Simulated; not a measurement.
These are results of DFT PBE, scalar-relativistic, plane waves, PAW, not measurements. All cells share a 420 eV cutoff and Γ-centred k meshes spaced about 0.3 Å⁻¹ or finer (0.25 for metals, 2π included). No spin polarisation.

These are static total energies at zero pressure.

Two forms of Rb₃Sc₂N₃ were relaxed alike.

A.

```yaml
crystal:
  lattice:
    - [7.08832, 0.00000, 0.00000]
    - [-3.54416, 6.13867, 0.00000]
    - [0.00000, 0.00000, 4.63147]
  atoms:
    - { symbol: Rb, position: [0.27566, 0.00000, 0.50000] }
    - { symbol: Rb, position: [0.72434, 0.72434, 0.50000] }
    - { symbol: Rb, position: [0.00000, 0.27566, 0.50000] }
    - { symbol: Sc, position: [0.33333, 0.66667, 0.00000] }
    - { symbol: Sc, position: [0.66667, 0.33333, 0.00000] }
    - { symbol: N, position: [0.54330, 0.00000, 0.00000] }
    - { symbol: N, position: [0.45670, 0.45670, 0.00000] }
    - { symbol: N, position: [0.00000, 0.54330, 0.00000] }
```

B.

```yaml
crystal:
  lattice:
    - [3.53250, 2.03949, 4.69191]
    - [-3.53250, 2.03949, 4.69191]
    - [0.00000, -4.07898, 4.69191]
  atoms:
    - { symbol: Rb, position: [0.50000, 0.50000, 0.00000] }
    - { symbol: Rb, position: [0.00000, 0.50000, 0.50000] }
    - { symbol: Rb, position: [0.50000, 0.00000, 0.50000] }
    - { symbol: Sc, position: [0.86392, 0.86392, 0.86392] }
    - { symbol: Sc, position: [0.13608, 0.13608, 0.13608] }
    - { symbol: N, position: [0.00000, 0.00000, 0.50000] }
    - { symbol: N, position: [0.50000, 0.00000, 0.00000] }
    - { symbol: N, position: [0.00000, 0.50000, 0.00000] }
```

Question: Which form is favoured at zero pressure, and by what margin per atom?

Answer: They are level within the accuracy (5 meV/atom apart, with B the lower in these runs). A has space group P-62m (No. 189), 25.2 Å³/atom and a gap of 0.05 eV on its mesh; B has space group R-3m (No. 166), 25.4 Å³/atom and no gap. Counting N atoms around Rb and Sc (those within 1.25 times the shortest such distance or 1.15 times the sum of covalent radii, 1.27 where that leaves under three; a plus sign parts nearer from farther groups), A has Rb 2+4, Sc 3 and B has Rb 4, Sc 3. In A, Rb has 2 N at 2.99 Å, 2 Rb at 3.38 Å, 4 Sc at 3.48 Å and 4 N at 3.65 Å; Sc is surrounded by 3 N at 2.07 Å and 6 Rb at 3.48 Å; N has 2 Sc at 2.07 Å, 2 Rb at 2.99 Å, 4 N at 3.58 Å and 4 Rb at 3.65 Å. In B, Rb has 4 N at 3.11 Å, 2 Sc at 3.45 Å, 4 Rb at 3.53 Å and 4 Sc at 4.02 Å; Sc is surrounded by 3 N at 2.08 Å, 3 Rb at 3.45 Å, 1 Sc at 3.83 Å and 6 Rb at 4.02 Å; N has 2 Sc at 2.08 Å and 4 Rb at 3.11 Å. Both come from trial cells of a structure search, whose lowest cell (P-1, 33.4 Å³/atom) lies 0.35 eV/atom below the lower of the two.

For metals, differences of a few meV/atom aren't resolved. Trial moments fell under 0.15 μB along the way in R-3m; another start might hold them. Small gaps are read on the mesh alone, and bands can cross between its points. Cells relaxed within their symmetry can be saddle points. Some types were kept out of the candidates beforehand, so the set may lack a known form.

Wall-clock times with 8 atoms in the input, where recorded: PBE single point (2 runs), 30 s each; PBE cell relaxation (3 runs), 1.8 to 6.3 min each. They ran on one thread of Arm Neoverse N1. Launch command: `dft run input.yaml --threads 1 --pin off --max-ram 2560MiB --backend cpu --events-out ev --progress --plain --runs-dir out`. The times give a sense of scale, and aren't a controlled comparison. The hosts were shared, so the times are rough. The program was a development build.
